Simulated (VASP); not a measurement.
Something may be wrong with this VASP 6.6.1 calculation of CaF2.

Contents of INCAR:

```
SYSTEM = CaF2
ALGO = Normal ; EDIFF = 1E-7
ENCUT = 900 ; GGA = PE
ISIF = 2 ; ISMEAR = -1
LASPH = .TRUE. ; LCHARG = .TRUE.
LREAL = .FALSE. ; LWAVE = .FALSE.
NELM = 2 ; PREC = Accurate
SIGMA = 0.05
```

File KPOINTS:

```
k-points
0
G
  9 9 6
  0 0 0
```

The input POSCAR:

```
CaF2
1.0
    3.5855300000      0.0000000000      0.0000000000
   -1.7927700000      3.1051600000      0.0000000000
    0.0000000000      0.0000000000      4.3060900000
Ca F
1 2
Direct
    0.0000000000      0.0000000000      0.0000000000
    0.3333300000      0.6666700000      0.7766100000
    0.6666700000      0.3333300000      0.2233900000
```

Potentials or basis: VASP PAW PBE potentials, release 64 (Ca_sv, F).

Launch:

```bash
$ cat potpaw_PBE.64/Ca_sv/POTCAR potpaw_PBE.64/F/POTCAR > POTCAR
$ mpirun -np 1 vasp_std > vasp.out
```

OUTCAR:

```text
SYSTEM = CaF2
   EDIFF = 1E-7
   ENCUT = 900
   GGA = PE
   ISIF = 2
   ISMEAR = -1
   LASPH = .TRUE.
   LREAL = .FALSE.
   NELM = 2
   PREC = Accurate

 ion  position               nearest neighbor table
   1  0.000  0.000  0.000-   2 2.28   3 2.28   3 2.28   2 2.28   3 2.28   2 2.28
   2  0.333  0.667  0.777-   1 2.28   1 2.28   1 2.28
   3  0.667  0.333  0.223-   1 2.28   1 2.28   1 2.28

  LATTYP: Found a hexagonal cell.
 ALAT       =     3.5855300000
[... 653 lines left out ...]
  --------------------------------------------------------------------------------------
  -------------------------------------------------------------------------------------
  Total      -38.7926530    -39.0882433    -38.7200743     -0.2559265     -0.1016976      0.1761455
  in kB    -1296.4017769  -1306.2800343  -1293.9762883     -8.5527425     -3.3986062      5.8865622
  external PRESSURE =   -1298.8860332 kB  Pullay stress =       0.0000000 kB

 VOLUME and BASIS-vectors are now :
 -----------------------------------------------------------------------------
  energy-cutoff  :      900.00
  volume of cell :       47.94
      direct lattice vectors                 reciprocal lattice vectors
     3.585530000  0.000000000  0.000000000     0.278898796  0.161022747  0.000000000
    -1.792770000  3.105160000  0.000000000     0.000000000  0.322044597  0.000000000
     0.000000000  0.000000000  4.306090000     0.000000000  0.000000000  0.232229238

 POSITION                                       TOTAL-FORCE (eV/Angst)
 -----------------------------------------------------------------------------------
      0.00000      0.00000      0.00000         0.000000      0.000000      0.000000
     -0.00002      2.07012      3.34415        -0.102853      0.059382     -1.737899
      1.79278      1.03504      0.96194         0.102853     -0.059382      1.737899
 -----------------------------------------------------------------------------------
    total drift:                                0.000000     -0.000000      0.000000

  FREE ENERGIE OF THE ION-ELECTRON SYSTEM (eV)
  ---------------------------------------------------
  free  energy   TOTEN  =        -3.5638567559 eV

  energy  without entropy=       -3.5638567559  energy(sigma->0) =       -3.56385676
```

On the terminal:

```text
POSCAR found type information on POSCAR CaF
[... 25 lines left out ...]
 -----------------------------------------------------------------------------
```

**Question.** How did it end, and where is the flaw?

**Answer.** No converged result was reached. The input holds a flaw that was put in on purpose: too few electronic steps (NELM = 2).

Run times: of two timed runs behind this (inputs of 3 atoms; 1 unconverged or failed), the shorter lasted 58 s of wall time and the longer 12 min, on one MPI rank of AMD EPYC 7571. The hosts were shared with other jobs, which can slow a run.
